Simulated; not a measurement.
The calculation used DFT PBE, scalar-relativistic, plane waves, PAW. All cells share a 420 eV cutoff and Γ-centred k meshes spaced at most about 0.3 Å⁻¹ (about 0.25 or finer for metals, 2π included). No spin polarisation.

All energies are static (0 K, no zero-point motion).

Problem. Which of these relaxed structures of AlIn₃Sb₂ is the lowest in energy?
A. Space group R-3m (No. 166), trigonal, a = 10.589 Å, c = 8.353 Å. Al has 2 Sb at 2.56 Å; In has 2 Sb at 3.06 Å; Sb has 1 Al at 2.56 Å, 3 In at 3.06 Å and 1 Sb at 3.23 Å.
B. Space group P6/mmm (No. 191), hexagonal, a = 5.926 Å, c = 5.846 Å. Al is surrounded by 6 Sb at 3.42 Å; around In lie 4 In at 2.96 Å and 4 Sb at 3.39 Å; Sb is surrounded by 6 In at 3.39 Å, 3 Sb at 3.42 Å and 3 Al at 3.42 Å.

Solution. B. The other, A, lies 227 meV/atom higher. Counting Sb atoms around Al and In (those within 1.25 times the shortest such distance or 1.15 times the sum of covalent radii; the shortest distance is added where it is long for a bond): B has Al 6 from 3.4 Å, In 4 from 3.4 Å; A has Al 2, In 2. Both come from invented guesses. The lowest form computed isn't among them: it has space group P-6m2 (No. 187), 26.8 Å³/atom and lies 185 meV/atom below the best shown. Even the lowest of the cells shown lies +0.35 eV/atom against the elements.

Spin–orbit coupling, which can matter for Sb, is left out. Cells relaxed within their symmetry can be saddle points. Some candidate types were left out of the draw beforehand, so a known form may be missing.
